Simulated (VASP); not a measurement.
# GeH2 (P-3m1) in VASP: electric field gradients with PBE

Aim: the electric field gradients of GeH2 with PBE.

Everything below comes from runs of VASP 6.6.1. Logs are shortened: lines on timing, memory, paths and dates and some standing lists are left out, and cuts for length are marked.

**1. Starting point**

It takes space group P-3m1 (No. 164, trigonal). The conventional cell has a = 3.248 Å, b = 3.248 Å, c = 3.186 Å, α = 90.00°, β = 90.00°, γ = 120.00°. Ge (site symmetry -3m) has 6 H at 2.01 Å as nearest neighbours. H (site symmetry 3m) has 3 Ge at 2.01 Å as nearest neighbours.

The cell comes from a database or a generator and needn't be the stable form of this composition.

**2. Electric field gradients, PBE**

Input file INCAR:

```
SYSTEM = GeH2
PREC = Accurate
ENCUT = 520
EDIFF = 1E-8
ISMEAR = -1
SIGMA = 0.03
LREAL = .FALSE.
LASPH = .TRUE.
NELM = 100
ALGO = Normal
ISIF = 2
LWAVE = .FALSE.
LCHARG = .FALSE.
GGA = PE
LEFG = .TRUE.
NBANDS = 15
```

Input file KPOINTS:

```
Automatic mesh
0
G
  16 16 9
  0 0 0
```

Input file POSCAR:

```
GeH2
1.0
    3.2481377889      0.0000000000      0.0000000000
   -1.6240688945      2.8129698402      0.0000000000
    0.0000000000      0.0000000000      3.1858404077
Ge H
1 2
Direct
    0.0000000000      0.0000000000      0.0000000000
    0.3333333333      0.6666666667      0.2244476344
    0.6666666667      0.3333333333      0.7755523656
```

Potentials or basis: VASP PAW PBE potentials, release 64 (Ge_d, H).

Started as:

```
> cat potpaw_PBE.64/Ge_d/POTCAR potpaw_PBE.64/H/POTCAR > POTCAR
> mpirun -np 1 vasp_std > vasp.out
```

OUTCAR:

```text
SYSTEM = GeH2
   PREC = Accurate
   ENCUT = 520
   EDIFF = 1E-8
   ISMEAR = -1
   LREAL = .FALSE.
   LASPH = .TRUE.
   NELM = 100
   ISIF = 2
   GGA = PE

 ion  position               nearest neighbor table
   1  0.000  0.000  0.000-
   2  0.333  0.667  0.224-
   3  0.667  0.333  0.776-

  LATTYP: Found a hexagonal cell.
 ALAT       =     3.2481377889
 C/A-ratio  =     0.9808205854

  Lattice vectors:

 A1 = (   3.2481377889,   0.0000000000,   0.0000000000)
 A2 = (  -1.6240688945,   2.8129698402,   0.0000000000)
 A3 = (   0.0000000000,   0.0000000000,   3.1858404077)

Analysis of symmetry for initial positions (statically):
=====================================================================
 Subroutine PRICEL returns:
 Original cell was already a primitive cell.

 Routine SETGRP: Setting up the symmetry group for a
 hexagonal supercell.

 Subroutine GETGRP returns: Found 12 space group operations
 (whereof 12 operations were pure point group operations)
 out of a pool of 24 trial point group operations.

The static configuration has the point symmetry D_3d.

Analysis of symmetry for dynamics (positions and initial velocities):
=====================================================================
 Subroutine PRICEL returns:
 Original cell was already a primitive cell.

 Routine SETGRP: Setting up the symmetry group for a
 hexagonal supercell.

 Subroutine GETGRP returns: Found 12 space group operations
 (whereof 12 operations were pure point group operations)
 out of a pool of 24 trial point group operations.

The dynamic configuration has the point symmetry D_3d.

 Subroutine INISYM returns: Found 12 space group operations
 (whereof 12 operations are pure point group operations),
 and found     1 'primitive' translations

----------------------------------------------------------------------------------------

                                     Primitive cell

  volume of cell :      29.1087

  direct lattice vectors                    reciprocal lattice vectors
     3.248137789  0.000000000  0.000000000     0.307868713  0.177748084  0.000000000
    -1.624068894  2.812969840  0.000000000     0.000000000  0.355496168  0.000000000
     0.000000000  0.000000000  3.185840408     0.000000000  0.000000000  0.313888918

  length of vectors
     3.248137789  3.248137789  3.185840408     0.355496168  0.355496168  0.313888918

  position of ions in fractional coordinates (direct lattice)
     0.000000000  0.000000000  0.000000000
     0.333333333  0.666666667  0.224447634
     0.666666667  0.333333333  0.775552366

  ion indices of the primitive-cell ions
   primitive index   ion index
                 1           1
                 2           2
                 3           3

----------------------------------------------------------------------------------------

 KPOINTS: Automatic mesh

Automatic generation of k-mesh.
 Grid dimensions read from file:
 generate k-points for:   16   16    9

 Generating k-lattice:

  Cartesian coordinates                     Fractional coordinates (reciprocal lattice)
     0.019241795  0.011109255  0.000000000     0.062500000  0.000000000  0.000000000
     0.000000000  0.022218511  0.000000000     0.000000000  0.062500000  0.000000000
     0.000000000  0.000000000  0.034876546     0.000000000  0.000000000  0.111111111

  Length of vectors
     0.022218511  0.022218511  0.034876546

  Shift w.r.t. Gamma in fractional coordinates (k-lattice)
     0.000000000  0.000000000  0.000000000

 Subroutine IBZKPT returns following result:
 ===========================================

 Found    234 irreducible k-points:

 Following reciprocal coordinates:
            Coordinates               Weight
  0.000000  0.000000  0.000000      1.000000
  0.062500  0.000000  0.000000      6.000000
  0.125000  0.000000  0.000000      6.000000
  0.187500 -0.000000  0.000000      6.000000
  0.250000  0.000000  0.000000      6.000000
  0.312500  0.000000  0.000000      6.000000
[... 16 lines left out ...]
  0.187500  0.187500  0.000000      6.000000
  0.250000  0.187500  0.000000     12.000000
 [... further k-points ...]
   k-points           NKPTS =    234   k-points in BZ     NKDIM =    234   number of bands    NBANDS=     15
   number of dos      NEDOS =    301   number of ions     NIONS =      3
   total plane-waves  NPLWV =  13824
   dimension x,y,z NGX =    24 NGY =   24 NGZ =   24
   dimension x,y,z NGXF=    48 NGYF=   48 NGZF=   48
   ions per type =               1   2
   NGX,Y,Z   is equivalent  to a cutoff of  12.28, 12.28, 12.52 a.u.
   NGXF,Y,Z  is equivalent  to a cutoff of  24.57, 24.57, 25.05 a.u.
 SYSTEM =  GeH2
   PREC   = accura    normal or accurate (medium, high low for compatibility)
   ISTART =      0    job   : 0-new  1-cont  2-samecut
   ICHARG =      2    charge: 1-file 2-atom 10-const
   ISPIN  =      1    spin polarized calculation?
   LNONCOLLINEAR =      F non collinear calculations
   LSORBIT =      F    spin-orbit coupling
   LASPH  =      T    aspherical Exc in radial PAW
   ENCUT  =  520.0 eV  38.22 Ry    6.18 a.u.   6.04  6.04  5.92*2*pi/ulx,y,z
   NELM   =    100;   NELMIN=  2; NELMDL= -5     # of ELM steps
   EDIFF  = 0.1E-07   stopping-criterion for ELM
   LREAL  =      F    real-space projection
   EDIFFG = 0.1E-06   stopping-criterion for IOM
   NSW    =      0    number of steps for IOM
   IBRION =     -1    ionic relax: 0-MD 1-quasi-New 2-CG
   NFREE  =      0    steps in history (QN), initial steepest desc. (CG)
   ISIF   =      2    stress and relaxation
   ISYM   =      2    0-nonsym 1-usesym 2-fastsym
   POTIM  = 0.5000    time-step for ionic-motion
   TEBEG  =    0.0;   TEEND  =   0.0 temperature during run
   PSTRESS=    0.0 pullay stress
   NELECT =      16.0000    total number of electrons
   NUPDOWN=      -1.0000    fix difference up-down
   EMIN   =  10.00;   EMAX   =-10.00  energy-range for DOS
   EFERMI =   0.00;   METHOD = LEGACY
   ISMEAR =    -1;   SIGMA  =   0.03  broadening in eV -4-tet -1-fermi 0-gaus
   EFERMI_NEDOS =   21; number of points for ismear=-14 and -15
   IALGO  =     38    algorithm
   IMIX   =      4    mixing-type and parameters
     AMIX     =   0.40;   BMIX     =  1.00
     AMIX_MAG =   1.60;   BMIX_MAG =  1.00
  volume/ion in A,a.u.               =       9.70        65.48
  Fermi-wavevector in a.u.,A,eV,Ry     =   1.341036  2.534190 24.468398  1.798377
  Thomas-Fermi vector in A             =   2.469301
   LORBIT       =      0    0 simple, 1 ext, 2 COOP (PROOUT), +10 PAW based schemes
   GGA     = PE    functional components
   LHFCALC =     F    Hartree Fock is set to
   AEXX    =    0.0000 exact exchange contribution
   IVDW    =     0    specifies the selected vdW correction
   LEPSILON=     F    determine dielectric tensor
   LRPA    =     F    only Hartree local field effects (RPA)
 non-spin polarized calculation
  energy-cutoff  :      520.00
  volume of cell :       29.11
 maximum number of plane-waves:       806
   NGX = 13   NGY = 13   NGZ = 11

 number of electron      15.9999985 magnetization

 Free energy of the ion-electron system (eV)
  ---------------------------------------------------
  ext. energy  EPLUGINS =         0.00000000
  ---------------------------------------------------
  free energy    TOTEN  =        -9.56228181 eV

  energy without entropy =       -9.56090481  energy(sigma->0) =       -9.56159331

 E-fermi :   4.0182     XC(G=0): -10.2681

 val. band max:        4.0009730815   @ k =   0.1875   0.0625   0.3333
 cond. band min:       4.0204922501   @ k =  -0.0625   0.2500   0.3333
 fundamental gap:      0.0195191687
 Fermi energy:         4.0182424559

 k-point     1 :       0.0000    0.0000    0.0000
  band No.  band energies     occupation
      1     -20.6261      2.00000
      2     -20.6191      2.00000
      3     -20.6191      2.00000
      4     -20.5664      2.00000
      5     -20.5664      2.00000
      6      -8.6493      2.00000
      7       2.8939      2.00000
      8       8.7932      0.00000
      9       8.8763      0.00000
     10       8.8763      0.00000
     11      10.3945      0.00000
     12      10.7216      0.00000
     13      14.0606      0.00000
     14      14.0606      0.00000
     15      23.1418      0.00000

 k-point     2 :       0.0625    0.0000    0.0000
  band No.  band energies     occupation
      1     -20.6251      2.00000
      2     -20.6195      2.00000
      3     -20.6174      2.00000
      4     -20.5672      2.00000
      5     -20.5665      2.00000
      6      -8.5773      2.00000
      7       2.8947      2.00000
      8       7.2725      0.00000
      9       8.6688      0.00000
     10       9.9191      0.00000
     11      10.4044      0.00000
     12      10.7284      0.00000
     13      14.4074      0.00000
     14      14.8150      0.00000
     15      22.5313      0.00000

 k-point     3 :       0.1250    0.0000    0.0000
  band No.  band energies     occupation
      1     -20.6245      2.00000
      2     -20.6185      2.00000
      3     -20.6127      2.00000
      4     -20.5694      2.00000
      5     -20.5670      2.00000
      6      -8.3613      2.00000
      7       2.8508      2.00000
      8       5.6681      0.00000
      9       8.1754      0.00000
     10       9.5677      0.00000
     11      10.5187      0.00000
     12      11.8163      0.00000
     13      15.3184      0.00000
     14      16.3970      0.00000
     15      21.2817      0.00000
[... 343 lines left out ...]
 k-point    23 :       0.1875    0.1875    0.0000
  band No.  band energies     occupation
      1     -20.6243      2.00000
      2     -20.6119      2.00000
      3     -20.5863      2.00000
      4     -20.5796      2.00000
      5     -20.5709      2.00000
      6      -6.7091      2.00000
      7       1.0663      2.00000
      8       1.3147      2.00000
      9       7.0672      0.00000
     10      10.9538      0.00000
     11      11.8024      0.00000
     12      12.8444      0.00000
     13      17.0072      0.00000
     14      18.1756      0.00000
     15      19.7308      0.00000

 k-point    24 :       0.2500    0.1875    0.0000
  band No.  band energies     occupation
      1     -20.6246      2.00000
      2     -20.6066      2.00000
      3     -20.5834      2.00000
      4     -20.5815      2.00000
      5     -20.5721      2.00000
      6      -5.9979      2.00000
      7      -0.2778      2.00000
      8       0.9021      2.00000
      9       7.5233      0.00000
     10      10.7433      0.00000
     11      12.3227      0.00000
     12      13.3910      0.00000
     13      16.3704      0.00000
     14      18.0467      0.00000
     15      18.9721      0.00000

 [... further k-points ...]

------------------------ aborting loop because EDIFF is reached ----------------------------------------

  FORCE on cell =-STRESS in cart. coord.  units (eV):
  Direction    XX          YY          ZZ          XY          YZ          ZX
  --------------------------------------------------------------------------------------
  -------------------------------------------------------------------------------------
  Total       -0.0141515     -0.0141515     -0.0234309      0.0000000      0.0000000      0.0000000
  in kB       -0.7789143     -0.7789143     -1.2896642      0.0000000      0.0000000      0.0000000
  external PRESSURE =      -0.9491643 kB  Pullay stress =       0.0000000 kB

 VOLUME and BASIS-vectors are now :
 -----------------------------------------------------------------------------
  energy-cutoff  :      520.00
  volume of cell :       29.11
      direct lattice vectors                 reciprocal lattice vectors
     3.248137789  0.000000000  0.000000000     0.307868713  0.177748084  0.000000000
    -1.624068894  2.812969840  0.000000000     0.000000000  0.355496168  0.000000000
     0.000000000  0.000000000  3.185840408     0.000000000  0.000000000  0.313888918

 POSITION                                       TOTAL-FORCE (eV/Angst)
 -----------------------------------------------------------------------------------
      0.00000      0.00000      0.00000        -0.000000     -0.000000      0.000000
     -0.00000      1.87531      0.71505         0.000000      0.000000      0.001499
      1.62407      0.93766      2.47079         0.000000     -0.000000     -0.001499
 -----------------------------------------------------------------------------------
    total drift:                                0.000000      0.000000      0.000000

  FREE ENERGIE OF THE ION-ELECTRON SYSTEM (eV)
  ---------------------------------------------------
  free  energy   TOTEN  =        -9.5622818079 eV

  energy  without entropy=       -9.5609048078  energy(sigma->0) =       -9.56159331

 Electric field gradients (V/A^2)
---------------------------------------------------------------------
 ion       V_xx      V_yy      V_zz      V_xy      V_xz      V_yz
---------------------------------------------------------------------
   1      10.698    10.692   -21.390    -0.005    -0.000     0.000
   2       0.636     0.638    -1.274     0.001    -0.000     0.000
   3       0.636     0.638    -1.274     0.001    -0.000     0.000
---------------------------------------------------------------------

 Electric field gradients after diagonalization (V/A^2)
 (convention: |V_zz| > |V_xx| > |V_yy|)
----------------------------------------------------------------------
 ion       V_xx      V_yy      V_zz     asymmetry (V_yy - V_xx)/ V_zz
----------------------------------------------------------------------
   1      10.701    10.689   -21.390       0.001
   2       0.639     0.636    -1.274       0.003
   3       0.639     0.636    -1.274       0.003
----------------------------------------------------------------------

           NMR quadrupolar parameters

 Cq : quadrupolar parameter    Cq=e*Q*V_zz/h
 eta: asymmetry parameters     (V_yy - V_xx)/ V_zz
 Q  : nuclear electric quadrupole moment in mb (millibarn)
----------------------------------------------------------------------
 ion       Cq(MHz)       eta       Q (mb)
----------------------------------------------------------------------
   1      -0.052       0.001       1.000
   2      -0.003       0.003       1.000
   3      -0.003       0.003       1.000
----------------------------------------------------------------------
```

Wall time 41 s (1 thread of Intel Xeon Platinum 8488C (Sapphire Rapids), shared host); peak memory 0.21 GiB.

Results:

- Free energy: -9.5623 eV
- Pressure: -0.1 GPa
- Band gap on the k mesh: none (metal or under the smearing width)

Electric field gradients, principal values (V/Å²):
```tsv
atom	Vxx	Vyy	Vzz
1 Ge	10.689	10.701	-21.390
2 H	0.636	0.639	-1.274
3 H	0.636	0.639	-1.274
```
